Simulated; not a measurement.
**Relaxing KAsRu**

Theory: DFT PBE, scalar-relativistic, plane waves, PAW. Cutoff 420 eV, Γ-centred k mesh, Gaussian smearing, no spin polarisation in the final step.

KAsRu was placed on the sites of a reported KZnP cell (P6_3/mmc, No. 194), with As in place of Zn, Ru in place of P, at a guessed volume.

```xyz
6
Lattice="4.0987 0.0000 0.0000 -2.0494 3.5496 0.0000 0.0000 0.0000 10.1616" Properties=species:S:1:pos:R:3 pbc="T T T"
K     0.0000    0.0000    0.0000
K     0.0000    0.0000    5.0808
As    0.0000    2.3664    7.6212
As    2.0494    1.1832    2.5404
Ru    0.0000    2.3664    2.5404
Ru    2.0494    1.1832    7.6212
```

Cell and atoms relax at zero pressure; the relaxation can't lower the symmetry of the start.

The zero of energy is the elements' standard structures at the same level; no fitted shifts are applied.

Q: Describe the relaxed structure.

A: It keeps P6_3/mmc (No. 194). Conventional cell: a = 4.075 Å, c = 11.119 Å. Around K lie 6 As at 3.64 Å, 6 Ru at 3.64 Å and 6 K at 4.07 Å; around As lie 3 Ru at 2.35 Å; around Ru lie 3 As at 2.35 Å.

```
K As Ru
1.0
     4.07486    0.00000    0.00000
    -2.03743    3.52893    0.00000
     0.00000    0.00000   11.11885
K As Ru
2 2 2
Direct
  0.00000 0.00000 0.00000
  0.00000 0.00000 0.50000
  0.33333 0.66667 0.75000
  0.66667 0.33333 0.25000
  0.33333 0.66667 0.25000
  0.66667 0.33333 0.75000
```

Q: What are its volume, energy, density and gap?

A: The volume per atom is 26.65 Å³. The density is 4.47 g/cm³. The energy over the elements is 0.04 eV/atom and the gap on the 12×12×4 mesh is 0 eV (a metal).

The final run used a 12×12×4 mesh on its 6-atom cell and 0.10 eV smearing. For metals, differences of a few meV/atom aren't resolved. A structure relaxed within its symmetry needn't be a true minimum. The steps took of the order of 5 core-minutes in all.